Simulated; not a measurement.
CuBiS: relaxation

input.yaml:

```yaml
crystal:
  lattice:
    - [2.17590866, 3.54717573, 0.0]
    - [2.17590866, -3.54717573, 0.0]
    - [0.0, 0.0, -8.54174037]
  atoms:
    - { symbol: Cu, position: [0.4328, 0.5672, 0.7514] }
    - { symbol: Cu, position: [0.5672, 0.4328, 0.2514] }
    - { symbol: Bi, position: [0.995, 0.005, 0.5] }
    - { symbol: Bi, position: [0.005, 0.995, 0.0] }
    - { symbol: S, position: [0.7859, 0.2141, 0.7516] }
    - { symbol: S, position: [0.2141, 0.7859, 0.2516] }
  symmetry: { tolerance: 0.0003 }
kpoints:
  mp_grid: { grid: [7, 7, 3], shift: [0, 0, 0] }
magnetization:
  spin_polarized: false
scf:
  occupations: { method: fermi_dirac }
  lower_state_search: "off"
hamiltonian:
  pseudopotentials: { kind: paw }
  xc: r2scan
basis:
  ecutwfc: 500
  fft_grid_basis: typed
relax:
  max_steps: 80
  cell: { p_target: 0.0 }
  f_tol: 0.03
output:
  forces: true
  stress: true
  eigenvalues: true
  bader: true
  populations: true
  elf: true
  write_potential: true
  volumetric_format: npy
  dos:
    e_range: [-12, 8]
    de: 0.05
    projected: { site_lists: { Bi: [Bi], Cu: [Cu], S: [S] } }
  write_density: true
checkpoint:
  read: saved_state
```

Run with:

```bash
dft run input.yaml --threads 2 --pin off --max-ram 2560MiB --backend cpu --events-out ev --progress --plain --runs-dir out
```

Origin of the cell: a known structure type with other elements, at an estimated volume, so it need not be a known compound.

The smearing width isn't typed, so it takes its default of 0.1 eV.

The saved state is a converged single point of the same cell.

Steps («new basis» is an SCF on plane waves selected anew at the same cell):

```csv
step,ΔF (meV/atom),max force component (eV/Å),P (GPa),volume (Å³),SCF iterations,step was
1,0.0,1.690,2.23,131.86,8,accepted
2,-127.1,0.193,-2.70,134.91,9,accepted
3,-183.1,0.090,-0.15,128.45,9,accepted
4,-231.0,0.256,1.53,125.76,9,accepted
5,-269.0,0.365,1.53,126.58,9,accepted
6,-313.7,0.482,1.62,128.07,10,accepted
7,-359.0,0.389,1.12,129.19,10,accepted
8,-387.4,0.277,-0.85,131.48,10,accepted
9,-406.5,0.282,-0.17,128.98,10,accepted
10,-422.1,0.292,0.37,129.14,9,accepted
11,-428.6,0.123,1.37,128.95,10,accepted
12,-436.8,0.133,-0.67,132.47,10,accepted
13,-438.5,0.044,0.19,131.45,8,accepted
14,-438.6,0.034,0.28,130.19,10,accepted
15,-438.9,0.008,0.07,131.04,8,accepted
16,-438.9,0.009,0.00,131.39,8,accepted
17,-438.9,0.001,0.00,131.38,7,accepted
18,-441.6,0.001,0.18,131.38,11,new basis
19,-442.0,0.006,-0.02,132.66,8,accepted
20,-442.0,0.004,0.03,132.81,7,accepted
21,-442.1,0.004,0.03,132.81,8,new basis
```

Step 1, with forces in eV/Å:

```xyz
6
Lattice="2.176 3.547 0.000 2.176 -3.547 0.000 0.000 0.000 -8.542" Properties=species:S:1:pos:R:3:forces:R:3 pbc="T T T" step=1
Cu    2.176   -0.477   -6.418    0.000    0.140    0.013
Cu    2.176    0.477   -2.147    0.000   -0.140    0.013
Bi    2.176    3.512   -4.271    0.000   -0.030    0.044
Bi    2.176   -3.512    0.000    0.000    0.030    0.044
S     2.176    2.028   -6.420    0.000   -1.690   -0.057
S     2.176   -2.028   -2.149    0.000    1.690   -0.057
```

Step 2, with forces in eV/Å:

```xyz
6
Lattice="2.095 3.595 0.000 2.095 -3.595 0.000 0.000 0.000 -8.958" Properties=species:S:1:pos:R:3:forces:R:3 pbc="T T T" step=2
Cu    2.095   -0.559   -6.730    0.000    0.015    0.020
Cu    2.095    0.559   -2.251    0.000   -0.015    0.020
Bi    2.095    3.548   -4.478    0.000   -0.027   -0.024
Bi    2.095   -3.548    0.001    0.000    0.027   -0.024
S     2.095    1.881   -6.736    0.000   -0.193    0.004
S     2.095   -1.881   -2.257    0.000    0.193    0.004
```

Step 3, with forces in eV/Å:

```xyz
6
Lattice="1.987 3.540 0.000 1.987 -3.540 0.000 0.000 0.000 -9.130" Properties=species:S:1:pos:R:3:forces:R:3 pbc="T T T" step=3
Cu    1.987   -0.549   -6.855    0.000    0.090    0.025
Cu    1.987    0.549   -2.290    0.000   -0.090    0.025
Bi    1.987    3.492   -4.567    0.000   -0.016   -0.033
Bi    1.987   -3.492   -0.002    0.000    0.016   -0.033
S     1.987    1.818   -6.865    0.000   -0.071    0.007
S     1.987   -1.818   -2.300    0.000    0.071    0.007
```

Step 4, with forces in eV/Å:

```xyz
6
Lattice="1.882 3.502 0.000 1.882 -3.502 0.000 0.000 0.000 -9.542" Properties=species:S:1:pos:R:3:forces:R:3 pbc="T T T" step=4
Cu    1.882   -0.474   -7.156    0.000    0.256    0.035
Cu    1.882    0.474   -2.386    0.000   -0.256    0.035
Bi    1.882    3.449   -4.780    0.000   -0.016   -0.037
Bi    1.882   -3.449   -0.009    0.000    0.016   -0.037
S     1.882    1.820   -7.176    0.000    0.035    0.001
S     1.882   -1.820   -2.405    0.000   -0.035    0.001
```

Step 5, with forces in eV/Å:

```xyz
6
Lattice="1.837 3.459 0.000 1.837 -3.459 0.000 0.000 0.000 -9.960" Properties=species:S:1:pos:R:3:forces:R:3 pbc="T T T" step=5
Cu    1.837   -0.362   -7.459    0.000    0.104    0.047
Cu    1.837    0.362   -2.479    0.000   -0.104    0.047
Bi    1.837    3.399   -4.995    0.000   -0.028   -0.045
Bi    1.837   -3.399   -0.016    0.000    0.028   -0.045
S     1.837    1.852   -7.495    0.000    0.365   -0.001
S     1.837   -1.852   -2.515    0.000   -0.365   -0.001
```

Step 6, with forces in eV/Å:

```xyz
6
Lattice="1.812 3.402 0.000 1.812 -3.402 0.000 0.000 0.000 -10.387" Properties=species:S:1:pos:R:3:forces:R:3 pbc="T T T" step=6
Cu    1.812   -0.217   -7.710    0.000    0.024    0.127
Cu    1.812    0.217   -2.517    0.000   -0.024    0.127
Bi    1.812    3.309   -5.239    0.000   -0.053   -0.075
Bi    1.812   -3.309   -0.046    0.000    0.053   -0.075
S     1.812    1.952   -7.856    0.000    0.482   -0.052
S     1.812   -1.952   -2.662    0.000   -0.482   -0.052
```

Step 7, with forces in eV/Å:

```xyz
6
Lattice="1.810 3.336 0.000 1.810 -3.336 0.000 0.000 0.000 -10.696" Properties=species:S:1:pos:R:3:forces:R:3 pbc="T T T" step=7
Cu    1.810   -0.072   -7.773    0.000    0.004    0.178
Cu    1.810    0.072   -2.425    0.000   -0.004    0.178
Bi    1.810    3.144   -5.454    0.000   -0.065   -0.154
Bi    1.810   -3.144   -0.106    0.000    0.065   -0.154
S     1.810    2.079   -8.196    0.000    0.389   -0.023
S     1.810   -2.079   -2.848    0.000   -0.389   -0.023
```

Step 8, with forces in eV/Å:

```xyz
6
Lattice="1.846 3.290 0.000 1.846 -3.290 0.000 0.000 0.000 -10.828" Properties=species:S:1:pos:R:3:forces:R:3 pbc="T T T" step=8
Cu    1.846    0.046   -7.678    0.000    0.014   -0.145
Cu    1.846   -0.046   -2.264    0.000   -0.014   -0.145
Bi    1.846    3.026   -5.608    0.000   -0.149   -0.019
Bi    1.846   -3.026   -0.194    0.000    0.149   -0.019
S     1.846    2.212   -8.402    0.000    0.277    0.163
S     1.846   -2.212   -2.988    0.000   -0.277    0.163
```

Step 9, with forces in eV/Å:

```xyz
6
Lattice="1.861 3.218 0.000 1.861 -3.218 0.000 0.000 0.000 -10.772" Properties=species:S:1:pos:R:3:forces:R:3 pbc="T T T" step=9
Cu    1.861    0.132   -7.586    0.000    0.047   -0.100
Cu    1.861   -0.132   -2.200    0.000   -0.047   -0.100
Bi    1.861    2.781   -5.588    0.000   -0.174   -0.183
Bi    1.861   -2.781   -0.202    0.000    0.174   -0.183
S     1.861    2.286   -8.402    0.000    0.123    0.282
S     1.861   -2.286   -3.016    0.000   -0.123    0.282
```

Step 10, with forces in eV/Å:

```xyz
6
Lattice="1.891 3.204 0.000 1.891 -3.204 0.000 0.000 0.000 -10.657" Properties=species:S:1:pos:R:3:forces:R:3 pbc="T T T" step=10
Cu    1.891    0.237   -7.521    0.000    0.012    0.083
Cu    1.891   -0.237   -2.192    0.000   -0.012    0.083
Bi    1.891    2.594   -5.546    0.000   -0.103   -0.292
Bi    1.891   -2.594   -0.217    0.000    0.103   -0.292
S     1.891    2.404   -8.280    0.000   -0.061    0.208
S     1.891   -2.404   -2.951    0.000    0.061    0.208
```

Step 11, with forces in eV/Å:

```xyz
6
Lattice="1.890 3.175 0.000 1.890 -3.175 0.000 0.000 0.000 -10.744" Properties=species:S:1:pos:R:3:forces:R:3 pbc="T T T" step=11
Cu    1.890    0.266   -7.517    0.000   -0.064   -0.065
Cu    1.890   -0.266   -2.145    0.000    0.064   -0.065
Bi    1.890    2.406   -5.669    0.000    0.022    0.058
Bi    1.890   -2.406   -0.297    0.000   -0.022    0.058
S     1.890    2.423   -8.335    0.000   -0.123    0.006
S     1.890   -2.423   -2.963    0.000    0.123    0.006
```

Step 12, with forces in eV/Å:

```xyz
6
Lattice="1.875 3.248 0.000 1.875 -3.248 0.000 0.000 0.000 -10.879" Properties=species:S:1:pos:R:3:forces:R:3 pbc="T T T" step=12
Cu    1.875    0.154   -7.626    0.000   -0.022   -0.026
Cu    1.875   -0.154   -2.186    0.000    0.022   -0.026
Bi    1.875    2.332   -5.746    0.000   -0.001   -0.107
Bi    1.875   -2.332   -0.307    0.000    0.001   -0.107
S     1.875    2.320   -8.419    0.000   -0.021    0.133
S     1.875   -2.320   -2.980    0.000    0.021    0.133
```

Step 13, with forces in eV/Å:

```xyz
6
Lattice="1.875 3.249 0.000 1.875 -3.249 0.000 0.000 0.000 -10.791" Properties=species:S:1:pos:R:3:forces:R:3 pbc="T T T" step=13
Cu    1.875    0.085   -7.574    0.000   -0.006   -0.001
Cu    1.875   -0.085   -2.179    0.000    0.006   -0.001
Bi    1.875    2.268   -5.700    0.000   -0.015    0.044
Bi    1.875   -2.268   -0.304    0.000    0.015    0.044
S     1.875    2.250   -8.341    0.000   -0.005   -0.042
S     1.875   -2.250   -2.945    0.000    0.005   -0.042
```

Step 14, with forces in eV/Å:

```xyz
6
Lattice="1.874 3.240 0.000 1.874 -3.240 0.000 0.000 0.000 -10.720" Properties=species:S:1:pos:R:3:forces:R:3 pbc="T T T" step=14
Cu    1.874   -0.010   -7.522    0.000   -0.025    0.014
Cu    1.874    0.010   -2.162    0.000    0.025    0.014
Bi    1.874    2.123   -5.646    0.000    0.034   -0.025
Bi    1.874   -2.123   -0.287    0.000   -0.034   -0.025
S     1.874    2.152   -8.303    0.000   -0.009    0.011
S     1.874   -2.152   -2.943    0.000    0.009    0.011
```

Step 18, with forces in eV/Å:

```xyz
6
Lattice="1.876 3.249 0.000 1.876 -3.249 0.000 0.000 0.000 -10.779" Properties=species:S:1:pos:R:3:forces:R:3 pbc="T T T" step=18
Cu    1.876    0.005   -7.564    0.000   -0.001    0.000
Cu    1.876   -0.005   -2.174    0.000    0.001    0.000
Bi    1.876    2.171   -5.690    0.000    0.000    0.001
Bi    1.876   -2.171   -0.300    0.000    0.000    0.001
S     1.876    2.171   -8.338    0.000   -0.001   -0.001
S     1.876   -2.171   -2.948    0.000    0.001   -0.001
```

Step 21, with forces in eV/Å:

```xyz
6
Lattice="1.875 3.247 0.000 1.875 -3.247 0.000 0.000 0.000 -10.908" Properties=species:S:1:pos:R:3:forces:R:3 pbc="T T T" step=21
Cu    1.875    0.002   -7.659    0.000   -0.003    0.001
Cu    1.875   -0.002   -2.205    0.000    0.003    0.001
Bi    1.875    2.167   -5.772    0.000    0.000    0.003
Bi    1.875   -2.167   -0.318    0.000    0.000    0.003
S     1.875    2.166   -8.418    0.000    0.003   -0.004
S     1.875   -2.166   -2.964    0.000   -0.003   -0.004
```

```yaml
Free_energy_lowered_by: 442.1 meV/atom
Volume_change: 0.73 %
Final_pressure: 0.03 GPa
Relaxation_steps_listed: 21
```

Caveats: no moments, though an odd count or open d shells may carry them; no spin-orbit coupling, though heavy elements are present; the relaxation held the start's symmetry, so the end may be a saddle point.

It ran for 20 min on 2 threads of Arm Neoverse N1, on a shared host, peak memory 0.79 GiB, from a saved density.
